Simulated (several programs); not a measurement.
# HfOTe (Janus 1T monolayer) from semi-empirical methods to plane-wave DFT

HfOTe as a Janus 1T monolayer, relaxed with r2SCAN in the unnamed code, was computed with several methods. In-plane lattice: a = 3.546 Å, b = 3.546 Å, γ = 120.0°; thickness between the outer nuclei 2.70 Å. Around Hf lie 3 O at 2.17 Å and 3 Te at 2.84 Å; around O lie 3 Hf at 2.17 Å; around Te lie 3 Hf at 2.84 Å. No spin polarisation and no zero-point or thermal motion; the cell was built from a prototype and may be hypothetical.

```cif
data_structure
_symmetry_space_group_name_H-M 'P 1'
_symmetry_Int_Tables_number 1
_cell_length_a 3.5464
_cell_length_b 3.5464
_cell_length_c 30.3140
_cell_angle_alpha 90.000
_cell_angle_beta 90.000
_cell_angle_gamma 120.000
_cell_volume 330.17
loop_
_atom_site_label
_atom_site_type_symbol
_atom_site_fract_x
_atom_site_fract_y
_atom_site_fract_z
_atom_site_occupancy
Hf1 Hf 0.00000 0.00000 0.31056 1
O1 O 0.33333 0.66667 0.33461 1
Te1 Te 0.66667 0.33333 0.24551 1
```
The sheet repeats along a and b alone.

Gaps and times are for a single point on this cell. Times are rough, from shared hosts (AMD EPYC 7R13 Processor; Arm Neoverse V1; NVIDIA H100 80GB HBM3), and each method has its own mesh and cell size. PM6 (MOPAC), PM7 (MOPAC), GFN1-xTB (tblite) treat a cluster of cells at its zone centre, which samples few k points: where these miss a band edge, the gap comes out too large for that reason alone. Gaps from k meshes are read at a limited set of points (mesh, symmetry points, PBE's band edges), so each method's own least gap may be somewhat smaller. xTB and the PM methods were fitted mostly to molecules, and can miss a solid's gap by electronvolts. Minimal bases can be far off for gaps. Times of the plane-wave ladder aren't listed, since it ran on unlike processors and cards. d marks a direct gap, i an indirect one (no mark: not told apart), a dash a value that wasn't computed or didn't pass its checks.

```tsv
method	kind	gap (eV)	atoms computed	processor time
GFN1-xTB (tblite)	tight binding	0.11	cluster	–
PM7 (MOPAC)	semi-empirical	5.17	cluster	–
light PBE (260 eV and a coarse mesh)	light plane-wave	0.02	3	7 s
PM6 (MOPAC)	semi-empirical	2.78	cluster	–
LDA	semilocal	overlap 0.06	3	–
PBE/single zeta (GPAW)	small basis	0.14 i	3	–
PBE	semilocal	0	3	–
PBE+SOC	semilocal	overlap 0.34	3	–
r2SCAN	semilocal	0.19 i	3	–
PBE0	hybrid	1.14 i	3	–
HSE06	hybrid	0.50 i	3	–
HSE06+SOC	hybrid	0.12 i	3	–
```

Against HSE06 (0.50 eV) and with closed or daggered gaps left aside, the nearest gap at the points sampled is that of r2SCAN (-0.31 eV) and the farthest that of PM7 (MOPAC) (+4.67 eV). HSE06 is only a yardstick of convenience, and nearness to it can be luck.

Runs without a result: GFN2-xTB (tblite) (single point).

With PBE the bands overlap or touch, or nearly. Semilocal functionals can close a real gap, so this doesn't show a metal; small gaps of other methods may in turn close between the points read or with spin-orbit coupling, and the solid may be a semimetal.

Only the rows marked +SOC include spin-orbit coupling.
